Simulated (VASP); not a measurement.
# SiO2 in VASP: a series of runs

One slab, SiO2, is run at these levels: PBE+D3(BJ); tasks: single point.

Program: VASP 6.6.1. These are calculated values, not measurements. Logs are shortened: lines on timing, memory, paths and dates and some standing lists are left out, and cuts for length are marked.

**1. Starting point**

The cell holds a slab with vacuum, 3 atoms: a = 2.689 Å, b = 2.689 Å, c = 32.000 Å, α = 90.00°, β = 90.00°, γ = 120.00°.

The cell was built by a generator and needn't be a form met in nature.

**2. Single point, PBE+D3(BJ)**

INCAR

```
SYSTEM = SiO2
ALGO = Fast ; DIPOL = 0.5 0.5 0.500
EDIFF = 1E-6 ; ENCUT = 520
GGA = PE ; IDIPOL = 3
ISIF = 2 ; ISMEAR = 0
IVDW = 12 ; LASPH = .TRUE.
LCHARG = .FALSE. ; LDIPOL = .TRUE.
LREAL = .FALSE. ; LWAVE = .FALSE.
NBANDS = 15 ; NELM = 80
PREC = Accurate ; SIGMA = 0.02
```

KPOINTS

```
k-points
0
G
  9 9 1
  0 0 0
```

POSCAR

```
SiO2
1.0
    2.6885251473      0.0000000000      0.0000000000
   -1.3442625737      2.3283310763      0.0000000000
    0.0000000000      0.0000000000     32.0000000000
Si O
1 2
Direct
    0.0000000000      0.0000000000      0.5000000000
    0.3333333333      0.6666666667      0.5286754695
    0.6666666667      0.3333333333      0.4713245305
```

Potentials or basis: VASP PAW PBE potentials, release 64 (Si, O).

Launch:

```sh
$ cat potpaw_PBE.64/Si/POTCAR potpaw_PBE.64/O/POTCAR > POTCAR
$ mpirun -np 1 vasp_std > vasp.out
```

OUTCAR:

```text
SYSTEM = SiO2
   EDIFF = 1E-6
   ENCUT = 520
   GGA = PE
   ISIF = 2
   ISMEAR = 0
   IVDW = 12
   LASPH = .TRUE.
   LREAL = .FALSE.
   NELM = 80
   PREC = Accurate
 IVDW          = 12

 ion  position               nearest neighbor table
   1  0.000  0.000  0.500-   2 1.80   3 1.80   3 1.80   2 1.80   3 1.80   2 1.80
   2  0.333  0.667  0.529-   1 1.80   1 1.80   1 1.80
   3  0.667  0.333  0.471-   1 1.80   1 1.80   1 1.80

  LATTYP: Found a hexagonal cell.
 ALAT       =     2.6885251473
 C/A-ratio  =    11.9024365579

  Lattice vectors:

 A1 = (   2.6885251473,   0.0000000000,   0.0000000000)
 A2 = (  -1.3442625737,   2.3283310763,   0.0000000000)
 A3 = (   0.0000000000,   0.0000000000,  32.0000000000)

Analysis of symmetry for initial positions (statically):
=====================================================================
 Subroutine PRICEL returns:
 Original cell was already a primitive cell.

 Routine SETGRP: Setting up the symmetry group for a
 hexagonal supercell.

 Subroutine GETGRP returns: Found 12 space group operations
 (whereof 12 operations were pure point group operations)
 out of a pool of 24 trial point group operations.

The static configuration has the point symmetry D_3d.

Analysis of symmetry for dynamics (positions and initial velocities):
=====================================================================
 Subroutine PRICEL returns:
 Original cell was already a primitive cell.

 Routine SETGRP: Setting up the symmetry group for a
 hexagonal supercell.

 Subroutine GETGRP returns: Found 12 space group operations
 (whereof 12 operations were pure point group operations)
 out of a pool of 24 trial point group operations.

The dynamic configuration has the point symmetry D_3d.

 Subroutine INISYM returns: Found 12 space group operations
 (whereof 12 operations are pure point group operations),
 and found     1 'primitive' translations

----------------------------------------------------------------------------------------

                                     Primitive cell

  volume of cell :     200.3129

  direct lattice vectors                    reciprocal lattice vectors
     2.688525147  0.000000000  0.000000000     0.371951142  0.214746092  0.000000000
    -1.344262574  2.328331076  0.000000000     0.000000000  0.429492184  0.000000000
     0.000000000  0.000000000 32.000000000     0.000000000  0.000000000  0.031250000

  length of vectors
     2.688525147  2.688525147 32.000000000     0.429492184  0.429492184  0.031250000

  position of ions in fractional coordinates (direct lattice)
     0.000000000  0.000000000  0.500000000
     0.333333333  0.666666667  0.528675470
     0.666666667  0.333333333  0.471324530

  ion indices of the primitive-cell ions
   primitive index   ion index
                 1           1
                 2           2
                 3           3

----------------------------------------------------------------------------------------

 KPOINTS: k-points

Automatic generation of k-mesh.
 Grid dimensions read from file:
 generate k-points for:    9    9    1

 Generating k-lattice:

  Cartesian coordinates                     Fractional coordinates (reciprocal lattice)
     0.041327905  0.023860677  0.000000000     0.111111111  0.000000000  0.000000000
     0.000000000  0.047721354  0.000000000     0.000000000  0.111111111  0.000000000
     0.000000000  0.000000000  0.031250000     0.000000000  0.000000000  1.000000000

  Length of vectors
     0.047721354  0.047721354  0.031250000

  Shift w.r.t. Gamma in fractional coordinates (k-lattice)
     0.000000000  0.000000000  0.000000000

 Subroutine IBZKPT returns following result:
 ===========================================

 Found     12 irreducible k-points:

 Following reciprocal coordinates:
            Coordinates               Weight
  0.000000  0.000000  0.000000      1.000000
  0.111111 -0.000000  0.000000      6.000000
  0.222222 -0.000000  0.000000      6.000000
  0.333333  0.000000  0.000000      6.000000
  0.444444 -0.000000  0.000000      6.000000
  0.111111  0.111111  0.000000      6.000000
  0.222222  0.111111  0.000000     12.000000
  0.333333  0.111111  0.000000     12.000000
  0.444444  0.111111  0.000000      6.000000
  0.222222  0.222222  0.000000      6.000000
  0.333333  0.222222  0.000000     12.000000
  0.333333  0.333333  0.000000      2.000000
   k-points           NKPTS =     12   k-points in BZ     NKDIM =     12   number of bands    NBANDS=     15
   number of dos      NEDOS =    301   number of ions     NIONS =      3
   total plane-waves  NPLWV =  96000
   dimension x,y,z NGX =    20 NGY =   20 NGZ =  240
   dimension x,y,z NGXF=    40 NGYF=   40 NGZF=  480
   ions per type =               1   2
   NGX,Y,Z   is equivalent  to a cutoff of  12.37, 12.37, 12.47 a.u.
   NGXF,Y,Z  is equivalent  to a cutoff of  24.73, 24.73, 24.94 a.u.
 SYSTEM =  SiO2
   PREC   = accura    normal or accurate (medium, high low for compatibility)
   ISTART =      0    job   : 0-new  1-cont  2-samecut
   ICHARG =      2    charge: 1-file 2-atom 10-const
   ISPIN  =      1    spin polarized calculation?
   LNONCOLLINEAR =      F non collinear calculations
   LSORBIT =      F    spin-orbit coupling
   LASPH  =      T    aspherical Exc in radial PAW
   ENCUT  =  520.0 eV  38.22 Ry    6.18 a.u.   5.00  5.00 59.50*2*pi/ulx,y,z
   NELM   =     80;   NELMIN=  2; NELMDL= -5     # of ELM steps
   EDIFF  = 0.1E-05   stopping-criterion for ELM
   LREAL  =      F    real-space projection
   EDIFFG = 0.1E-04   stopping-criterion for IOM
   NSW    =      0    number of steps for IOM
   IBRION =     -1    ionic relax: 0-MD 1-quasi-New 2-CG
   NFREE  =      0    steps in history (QN), initial steepest desc. (CG)
   ISIF   =      2    stress and relaxation
   ISYM   =      2    0-nonsym 1-usesym 2-fastsym
   POTIM  = 0.5000    time-step for ionic-motion
   TEBEG  =    0.0;   TEEND  =   0.0 temperature during run
   PSTRESS=    0.0 pullay stress
   NELECT =      16.0000    total number of electrons
   NUPDOWN=      -1.0000    fix difference up-down
   EMIN   =  10.00;   EMAX   =-10.00  energy-range for DOS
   EFERMI =   0.00;   METHOD = LEGACY
   ISMEAR =     0;   SIGMA  =   0.02  broadening in eV -4-tet -1-fermi 0-gaus
   EFERMI_NEDOS =   21; number of points for ismear=-14 and -15
   IALGO  =     68    algorithm
   IMIX   =      4    mixing-type and parameters
     AMIX     =   0.40;   BMIX     =  1.00
     AMIX_MAG =   1.60;   BMIX_MAG =  1.00
  volume/ion in A,a.u.               =      66.77       450.59
  Fermi-wavevector in a.u.,A,eV,Ry     =   0.705037  1.332327  6.763145  0.497077
  Thomas-Fermi vector in A             =   1.790440
   LORBIT       =      0    0 simple, 1 ext, 2 COOP (PROOUT), +10 PAW based schemes
   GGA     = PE    functional components
   LHFCALC =     F    Hartree Fock is set to
   AEXX    =    0.0000 exact exchange contribution
   IVDW    =    12    specifies the selected vdW correction
   LEPSILON=     F    determine dielectric tensor
   LRPA    =     F    only Hartree local field effects (RPA)
 non-spin polarized calculation
 RMM-DIIS sequential band-by-band and
 Gauss-broadening in eV      SIGMA  =   0.02
  energy-cutoff  :      520.00
  volume of cell :      200.31
 maximum number of plane-waves:      5469
 NGX is ok and might be reduce to    20
   NGX =  9   NGY =  9   NGZ =119

 dipolmoment           0.000000      0.000000      0.000000 electrons x Angstroem

 number of electron      15.9999997 magnetization

 dipolmoment           0.000000      0.000000     -0.000000 electrons x Angstroem

 Free energy of the ion-electron system (eV)
  ---------------------------------------------------
  ext. energy  EPLUGINS =         0.00000000
  ---------------------------------------------------
  free energy    TOTEN  =       -22.76134953 eV

  energy without entropy =      -22.76134953  energy(sigma->0) =      -22.76134953

 E-fermi :  -7.0297     XC(G=0):  -1.8458

 val. band max:       -7.2101965832   @ k =   0.1111   0.1111   0.0000
 cond. band min:      -0.4857238138   @ k =   0.0000   0.0000   0.0000
 fundamental gap:      6.7244727694
 Fermi energy:        -7.0297309036

 k-point     1 :       0.0000    0.0000    0.0000
  band No.  band energies     occupation
      1     -28.2448      2.00000
      2     -24.4788      2.00000
      3     -11.6656      2.00000
      4      -9.0984      2.00000
      5      -9.0984      2.00000
      6      -8.0306      2.00000
      7      -8.0306      2.00000
      8      -7.7612      2.00000
      9      -0.4857      0.00000
     10       1.2825      0.00000
     11       1.6503      0.00000
     12       1.7140      0.00000
     13       1.9289      0.00000
     14       2.0901      0.00000
     15       2.4780      0.00000

 k-point     2 :       0.1111   -0.0000    0.0000
  band No.  band energies     occupation
      1     -28.0300      2.00000
      2     -24.3937      2.00000
      3     -11.5869      2.00000
      4     -10.2112      2.00000
      5      -9.3998      2.00000
      6      -8.6815      2.00000
      7      -8.0129      2.00000
      8      -7.3968      2.00000
      9       0.2331      0.00000
     10       1.7103      0.00000
     11       2.0469      0.00000
     12       2.1445      0.00000
     13       2.2625      0.00000
     14       2.4483      0.00000
     15       2.8020      0.00000

 k-point     3 :       0.2222   -0.0000    0.0000
  band No.  band energies     occupation
      1     -27.4160      2.00000
      2     -24.1991      2.00000
      3     -12.2493      2.00000
      4     -11.5397      2.00000
      5      -9.9918      2.00000
      6      -9.6562      2.00000
      7      -8.1055      2.00000
      8      -7.2187      2.00000
      9       1.4854      0.00000
     10       2.3910      0.00000
     11       2.8203      0.00000
     12       3.1713      0.00000
     13       3.3251      0.00000
     14       3.5108      0.00000
     15       3.8478      0.00000

 k-point     4 :       0.3333    0.0000    0.0000
  band No.  band energies     occupation
      1     -26.5132      2.00000
      2     -24.0862      2.00000
      3     -14.0014      2.00000
      4     -12.3935      2.00000
      5     -10.5258      2.00000
      6      -9.5567      2.00000
      7      -8.2965      2.00000
      8      -7.4129      2.00000
      9       1.4759      0.00000
     10       2.9130      0.00000
     11       4.3089      0.00000
     12       4.7335      0.00000
     13       4.9363      0.00000
     14       5.2092      0.00000
     15       5.9307      0.00000
[... 91 lines left out ...]
 k-point    10 :       0.2222    0.2222    0.0000
  band No.  band energies     occupation
      1     -26.0360      2.00000
      2     -24.0715      2.00000
      3     -13.8835      2.00000
      4     -13.1818      2.00000
      5     -11.4232      2.00000
      6      -9.7280      2.00000
      7      -8.7233      2.00000
      8      -7.2753      2.00000
      9       2.8344      0.00000
     10       4.5619      0.00000
     11       4.8095      0.00000
     12       5.9011      0.00000
     13       5.9331      0.00000
     14       6.1891      0.00000
     15       6.5685      0.00000

 k-point    11 :       0.3333    0.2222    0.0000
  band No.  band energies     occupation
      1     -25.2219      2.00000
      2     -24.2906      2.00000
      3     -14.7610      2.00000
      4     -13.0170      2.00000
      5     -12.2066      2.00000
      6     -10.3799      2.00000
      7      -8.2101      2.00000
      8      -7.5284      2.00000
      9       2.9663      0.00000
     10       5.3298      0.00000
     11       6.4622      0.00000
     12       6.6800      0.00000
     13       7.4959      0.00000
     14       7.6556      0.00000
     15       8.2668      0.00000

 k-point    12 :       0.3333    0.3333    0.0000
  band No.  band energies     occupation
      1     -24.6430      2.00000
      2     -24.6430      2.00000
      3     -14.8645      2.00000
      4     -12.7014      2.00000
      5     -12.7014      2.00000
      6     -11.1056      2.00000
      7      -7.7794      2.00000
      8      -7.7794      2.00000
      9       3.4727      0.00000
     10       6.8216      0.00000
     11       6.8216      0.00000
     12       6.8293      0.00000
     13       7.1107      0.00000
     14       8.4939      0.00000
     15       8.4939      0.00000

------------------------ aborting loop because EDIFF is reached ----------------------------------------

 vacuum level on the upper side and lower side of the slab       (xc-potential included)        -0.163        -0.163

 Edisp (eV)   -0.38791

 E8    (eV) :    -0.1418

  FORCE on cell =-STRESS in cart. coord.  units (eV):
  Direction    XX          YY          ZZ          XY          YZ          ZX
  --------------------------------------------------------------------------------------
  -------------------------------------------------------------------------------------
  Total       0.14588     0.14588    -0.02811    -0.00000     0.00000     0.00000
  in kB       1.16677     1.16677    -0.22485    -0.00000     0.00000     0.00000
  external pressure =        0.70 kB  Pullay stress =        0.00 kB

 VOLUME and BASIS-vectors are now :
 -----------------------------------------------------------------------------
  energy-cutoff  :      520.00
  volume of cell :      200.31
      direct lattice vectors                 reciprocal lattice vectors
     2.688525147  0.000000000  0.000000000     0.371951142  0.214746092  0.000000000
    -1.344262574  2.328331076  0.000000000     0.000000000  0.429492184  0.000000000
     0.000000000  0.000000000 32.000000000     0.000000000  0.000000000  0.031250000

 POSITION                                       TOTAL-FORCE (eV/Angst)
 -----------------------------------------------------------------------------------
      0.00000      0.00000     16.00000        -0.000000      0.000000     -0.000000
     -0.00000      1.55222     16.91762        -0.000000      0.000000      0.013222
      1.34426      0.77611     15.08238         0.000000      0.000000     -0.013222
 -----------------------------------------------------------------------------------
    total drift:                                0.000000      0.000000     -0.000000

  FREE ENERGIE OF THE ION-ELECTRON SYSTEM (eV)
  ---------------------------------------------------
  free  energy   TOTEN  =       -23.1492558319 eV

  energy  without entropy=      -23.1492558319  energy(sigma->0) =      -23.14925583

 vacuum level on the upper side and lower side of the slab         1.818         1.818
```

Wall time 26 s (1 thread of Intel Xeon 6975P-C (Granite Rapids), shared host); peak memory 0.29 GiB.

Results:

```yaml
Free_energy: -23.1493 eV
Largest_force: 0.013 eV/Å
Band_gap_on_the_k_mesh: 6.72 eV, indirect (least direct gap 7.28 eV)
Dispersion_energy_per_atom: -0.129 eV
```

Forces on the atoms (eV/Å):
```
Si   0.000  0.000  0.000
O    0.000  0.000  0.013
O    0.000  0.000 -0.013
```

**3. Single point, PBE+D3(BJ)**

INCAR

```
ALGO     = Normal         # electronic algorithm
DIPOL    = 0.5 0.5 0.500
EDIFF    = 1E-6           # SCF threshold, eV
ENCUT    = 520            # plane-wave cutoff, eV
GGA      = PE             # functional
IDIPOL   = 3            
ISIF     = 2              # what is computed and relaxed
ISMEAR   = 0              # smearing method
IVDW     = 12             # dispersion correction
LASPH    = T              # aspherical terms in the spheres
LCHARG   = F              # write CHGCAR
LDIPOL   = T            
LREAL    = F              # projectors in reciprocal space
LWAVE    = F              # write WAVECAR
NBANDS   = 15             # bands
NELM     = 80             # most SCF steps
PREC     = Accurate       # precision mode
SIGMA    = 0.02           # smearing width, eV
```

KPOINTS

```
k-points
0
Gamma
  9 9 1
```

POSCAR is that of step 2.

Potentials or basis: VASP PAW PBE potentials, release 64 (Si, O).

Launch:

```sh
$ cat potpaw_PBE.64/Si/POTCAR potpaw_PBE.64/O/POTCAR > POTCAR
$ mpirun -np 1 vasp_std > vasp.out
```

OUTCAR:

```text
EDIFF = 1E-6
   ENCUT = 520
   GGA = PE
   ISIF = 2
   ISMEAR = 0
   IVDW = 12
   LASPH = T
   LREAL = F
   NELM = 80
   PREC = Accurate
 IVDW          = 12

 ion  position               nearest neighbor table
   1  0.000  0.000  0.500-   2 1.80   3 1.80   3 1.80   2 1.80   3 1.80   2 1.80
   2  0.333  0.667  0.529-   1 1.80   1 1.80   1 1.80
   3  0.667  0.333  0.471-   1 1.80   1 1.80   1 1.80

  LATTYP: Found a hexagonal cell.
 ALAT       =     2.6885251473
 C/A-ratio  =    11.9024365579

  Lattice vectors:

[... 403 lines left out ...]

  FORCE on cell =-STRESS in cart. coord.  units (eV):
  Direction    XX          YY          ZZ          XY          YZ          ZX
  --------------------------------------------------------------------------------------
  -------------------------------------------------------------------------------------
  Total       0.14641     0.14641    -0.02797    -0.00000     0.00000     0.00000
  in kB       1.17106     1.17106    -0.22371    -0.00000     0.00000     0.00000
  external pressure =        0.71 kB  Pullay stress =        0.00 kB

 VOLUME and BASIS-vectors are now :
 -----------------------------------------------------------------------------
  energy-cutoff  :      520.00
  volume of cell :      200.31
      direct lattice vectors                 reciprocal lattice vectors
     2.688525147  0.000000000  0.000000000     0.371951142  0.214746092  0.000000000
    -1.344262574  2.328331076  0.000000000     0.000000000  0.429492184  0.000000000
     0.000000000  0.000000000 32.000000000     0.000000000  0.000000000  0.031250000

 POSITION                                       TOTAL-FORCE (eV/Angst)
 -----------------------------------------------------------------------------------
      0.00000      0.00000     16.00000        -0.000000      0.000000      0.000000
     -0.00000      1.55222     16.91762        -0.000000     -0.000000      0.013399
      1.34426      0.77611     15.08238         0.000000      0.000000     -0.013399
 -----------------------------------------------------------------------------------
    total drift:                                0.000000      0.000000     -0.000000

  FREE ENERGIE OF THE ION-ELECTRON SYSTEM (eV)
  ---------------------------------------------------
  free  energy   TOTEN  =       -23.1492575293 eV

  energy  without entropy=      -23.1492575293  energy(sigma->0) =      -23.14925753

 vacuum level on the upper side and lower side of the slab         1.824         1.824
```

OSZICAR:

```text
N       E                     dE             d eps       ncg     rms          rms(c)
DAV:   1     0.133655079531E+03    0.13366E+03   -0.62931E+03   408   0.777E+02
DAV:   2    -0.944781196257E+01   -0.14310E+03   -0.12403E+03   601   0.180E+02
DAV:   3    -0.246287992843E+02   -0.15181E+02   -0.15041E+02   479   0.725E+01
[... 13 lines left out ...]
DAV:  17    -0.227613287387E+02   -0.23961E-04   -0.81803E-07   423   0.428E-03    0.828E-04
DAV:  18    -0.227613448102E+02   -0.16071E-04   -0.54010E-07   408   0.311E-03    0.208E-04
DAV:  19    -0.227613484501E+02   -0.36399E-05   -0.57261E-08   383   0.117E-03    0.188E-04
DAV:  20    -0.227613510471E+02   -0.25970E-05   -0.69959E-08   341   0.965E-04    0.716E-05
DAV:  21    -0.227613512239E+02   -0.17683E-06   -0.12448E-08   390   0.456E-04
   1 F= -.23149258E+02 E0= -.23149258E+02  d E =-.549300E-38
```

stdout:

```text
POSCAR found type information on POSCAR SiO
 POSCAR found :  2 types and       3 ions
 scaLAPACK will be used
 LDA part: xc-table for (Slater+PW92), standard interpolation
 POSCAR, INCAR and KPOINTS ok, starting setup
 FFT: planning ... GRIDC
 FFT: planning ... GRID_SOFT
 FFT: planning ... GRID
 WAVECAR not read
 entering main loop
```

It took 24 s on 1 thread of Intel Xeon 6975P-C (Granite Rapids), shared host; peak memory 0.3 GiB.

What came out:

- Free energy: -23.1493 eV
- Largest force: 0.013 eV/Å
- Band gap on the k mesh: 6.72 eV, indirect (least direct gap 7.28 eV)
- Dispersion energy per atom: -0.129 eV

Forces on the atoms (eV/Å):
```
Si   0.000  0.000  0.000
O    0.000  0.000  0.013
O    0.000  0.000 -0.013
```

Expect the measured gap to be larger: semilocal functionals such as PBE lack the derivative discontinuity.

(Part 1 of 2 ends here.)
